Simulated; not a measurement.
## Structures of Ti3Br: which is lowest?

Plane-wave DFT with scalar-relativistic PAW potentials, cutoff 420 eV, Γ-centred meshes chosen by cell and gap, Gaussian smearing with energies taken to zero width. Every cell was relaxed (cell and atoms) in a run of its own, within the symmetry of its start. Functional: PBE.

Relaxed structures (starts from databases or built by putting these elements on another compound's sites):
A. Pm-3n, 8 atoms in the computed cell, a = 5.135 Å; sites (symmetry × multiplicity) Ti -4m.2 × 6, Br m-3. × 2; start: built
B. Fm-3m, 4 atoms in the computed cell, a = 6.533 Å; sites (symmetry × multiplicity) Ti -43m × 8 + m-3m × 4, Br m-3m × 4; start: built

Q: Rank them by energy. Could pressure change the order?

A:
| structure | group | E − E(lowest) (meV/atom) | V (Å³/atom) | gap on mesh (eV) |
| --- | --- | --- | --- | --- |
| A | Pm-3n | 0.0 | 16.92 | 0.00 |
| B | Fm-3m | 284 | 17.43 | 0.00 |

A is lowest, 284 meV/atom under B. The lowest is also the densest of these, so pressure wouldn't bring one of the others in at first order. Other structures may lie lower than all of these, and vibrations aren't counted.

Of two timed runs behind this (PBE cell relaxation; inputs of 4 to 8 atoms), the shorter took 79 s of wall time and the longer 1.9 min, on one thread of Arm Neoverse V1. The hosts were shared, so the times are rough. The program was a development build.
